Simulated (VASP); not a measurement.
**A VASP 6.6.1 single-point calculation on InGaN2**

INCAR

```
IBRION = -1
ENCUT = 600
NBANDS = 26
LASPH = .TRUE.
NSW = 0
EDIFF = 1E-7
ISIF = 2
NELM = 120
LWAVE = .FALSE.
LREAL = .FALSE.
SIGMA = 0.01
LCHARG = .FALSE.
PREC = Accurate
GGA = CA
ISMEAR = 0
```

KPOINTS

```
KPOINTS created by Atomic Simulation Environment
0
Gamma
8 8 8
0 0 0
```

POSCAR

```
Ga In N
 1.0000000000000000
     1.6771431273438184    0.9682990360414843    5.5235296960163058
    -1.6771431273438184    0.9682990360414843    5.5235296960163058
     0.0000000000000000   -1.9365980720829685    5.5235296960163058
 Ga  In  N
   1   1   2
Cartesian
  1.6771431273438184  0.9682990360414842  5.5064227419356051
 -0.0000000000000000  0.0000000000000000  8.2765421041966842
 -0.0000000000000000 -0.0000000000000000  6.1048101186065225
  0.0000000000000001 -0.0000000000000001 14.6342856353631028
```

The recommended LDA PAW datasets give the neutral cell 36 valence electrons.

Command

```
mpirun -np 1 vasp_std
```

OSZICAR

```
N       E                     dE             d eps       ncg     rms          rms(c)
DAV:   1     0.319641073727E+03    0.31964E+03   -0.19540E+04  3654   0.242E+03
DAV:   2     0.132267869496E+02   -0.30641E+03   -0.29068E+03  3588   0.491E+02
DAV:   3    -0.285004167981E+02   -0.41727E+02   -0.40828E+02  3942   0.161E+02
DAV:   4    -0.301972463823E+02   -0.16968E+01   -0.16857E+01  4168   0.334E+01
DAV:   5    -0.302412751844E+02   -0.44029E-01   -0.43971E-01  4416   0.536E+00    0.132E+01
DAV:   6    -0.260267426614E+02    0.42145E+01   -0.12202E+01  5752   0.516E+01    0.786E+00
DAV:   7    -0.260325647100E+02   -0.58220E-02   -0.13871E+00  3668   0.963E+00    0.286E+00
DAV:   8    -0.259839906963E+02    0.48574E-01   -0.13937E-01  5208   0.351E+00    0.113E+00
DAV:   9    -0.259681596527E+02    0.15831E-01   -0.16860E-02  5478   0.214E+00    0.378E-01
DAV:  10    -0.259669413434E+02    0.12183E-02   -0.29710E-03  4848   0.496E-01    0.171E-01
DAV:  11    -0.259669264346E+02    0.14909E-04   -0.14301E-03  4924   0.312E-01    0.757E-02
DAV:  12    -0.259668939950E+02    0.32440E-04   -0.11173E-04  5232   0.110E-01    0.338E-02
DAV:  13    -0.259668935153E+02    0.47970E-06   -0.33600E-05  4826   0.472E-02    0.102E-02
DAV:  14    -0.259668934865E+02    0.28786E-07   -0.21991E-06  4654   0.216E-02    0.270E-03
DAV:  15    -0.259668934776E+02    0.88839E-08   -0.17244E-07  2626   0.518E-03
   1 F= -.25966893E+02 E0= -.25966893E+02  d E =-.274631E-21
```

From OUTCAR

```
k-points           NKPTS =     65   k-points in BZ     NKDIM =     65   number of bands    NBANDS=     26

   NELECT =      36.0000    total number of electrons

   dimension x,y,z NGX =    48 NGY =   48 NGZ =   48
   dimension x,y,z NGXF=    96 NGYF=   96 NGZF=   96

  energy-cutoff  :      600.00
  volume of cell :       53.82
      direct lattice vectors                 reciprocal lattice vectors
     1.677143127  0.968299036  5.523529696     0.298126017  0.172123136  0.060347885
    -1.677143127  0.968299036  5.523529696    -0.298126017  0.172123136  0.060347885
     0.000000000 -1.936598072  5.523529696     0.000000000 -0.344246272  0.060347885

 k-points in reciprocal lattice and weights: KPOINTS created by Atomic Simulation Env
   0.00000000  0.00000000  0.00000000       0.002
   0.12500000 -0.00000000  0.00000000       0.012
   0.25000000 -0.00000000  0.00000000       0.012
   0.37500000  0.00000000  0.00000000       0.012
   0.50000000 -0.00000000  0.00000000       0.006
   0.12500000  0.12500000  0.00000000       0.012
   0.25000000  0.12500000  0.00000000       0.023
   0.37500000  0.12500000  0.00000000       0.023
   ...

 E-fermi :   5.9359

 k-point     1 :       0.0000    0.0000    0.0000
  band No.  band energies     occupation
      1      -9.3234      2.00000
      2      -9.0384      2.00000
      3      -7.9012      2.00000
      4      -7.9012      2.00000
      5      -7.8107      2.00000
      6      -7.7424      2.00000
      7      -7.7424      2.00000
      8      -7.4776      2.00000
      9      -7.4776      2.00000
     10      -7.0959      2.00000
     11      -7.0959      2.00000
     12      -5.7963      2.00000
     13      -0.8241      2.00000
     14       4.6894      2.00000
     15       4.6894      2.00000
     16       5.5822      2.00000
     17       5.8735      2.00000
     18       5.8735      2.00000
     19       6.0962      0.00000
     20       9.4200      0.00000
     21      12.9565      0.00000
     22      14.8425      0.00000
     23      14.8425      0.00000
     24      15.5014      0.00000
     25      16.1836      0.00000
     26      16.1836      0.00000

 k-point     2 :       0.1250   -0.0000    0.0000
  band No.  band energies     occupation
      1      -9.2559      2.00000
      2      -9.0168      2.00000
      3      -7.8817      2.00000
      4      -7.8527      2.00000
      5      -7.7925      2.00000
      6      -7.7386      2.00000
      7      -7.7339      2.00000
      8      -7.4356      2.00000
      9      -7.4318      2.00000
     10      -7.1304      2.00000
     11      -7.1012      2.00000
     12      -5.6753      2.00000
     13      -0.6053      2.00000
     14       3.6752      2.00000
     15       4.5123      2.00000
     16       4.5622      2.00000
     17       5.5011      2.00000
     18       5.6466      2.00000
     19       7.3687      0.00000
     20      10.1654      0.00000
     21      12.7199      0.00000
     22      14.1446      0.00000
     23      15.0440      0.00000
     24      15.1805      0.00000
     25      16.0813      0.00000
     26      16.3356      0.00000

 ...

  Total       -1.5091639     -1.5091639     -1.5620902      0.0000000      0.0000000      0.0000000
  in kB      -44.9261723    -44.9261723    -46.5017302      0.0000000      0.0000000      0.0000000
  external PRESSURE =     -45.4513583 kB  Pullay stress =       0.0000000 kB

 POSITION                                       TOTAL-FORCE (eV/Angst)
 -----------------------------------------------------------------------------------
      0.00000      0.00000     16.55348         0.000000      0.000000     -0.000848
      0.00000      0.00000      8.27654         0.000000      0.000000      0.034871
      0.00000      0.00000      6.10481         0.000000     -0.000000      0.049470
      0.00000      0.00000     14.63429         0.000000      0.000000     -0.083494
 -----------------------------------------------------------------------------------
    total drift:                               -0.000000     -0.000000     -0.000363

  FREE ENERGIE OF THE ION-ELECTRON SYSTEM (eV)
  ---------------------------------------------------
  free  energy   TOTEN  =       -25.9668934776 eV

  energy  without entropy=      -25.9668934776  energy(sigma->0) =      -25.96689348
```

It converged. Results: gap between bands v and c on the k mesh 0.22 eV; least direct gap on the k mesh 0.22 eV; pressure -4.5 GPa; largest force 0.08 eV/Å. Band v is the last that the valence electrons fill when counted band by band, and c is the next.

On sound settings LDA gives a gap of 0.22 eV on its mesh and a pressure of -4.5 GPa for the intended cell.

The run took about 3.5 min on one core of a shared host (Intel Xeon Platinum 8488C) and held 0.33 GiB at most.
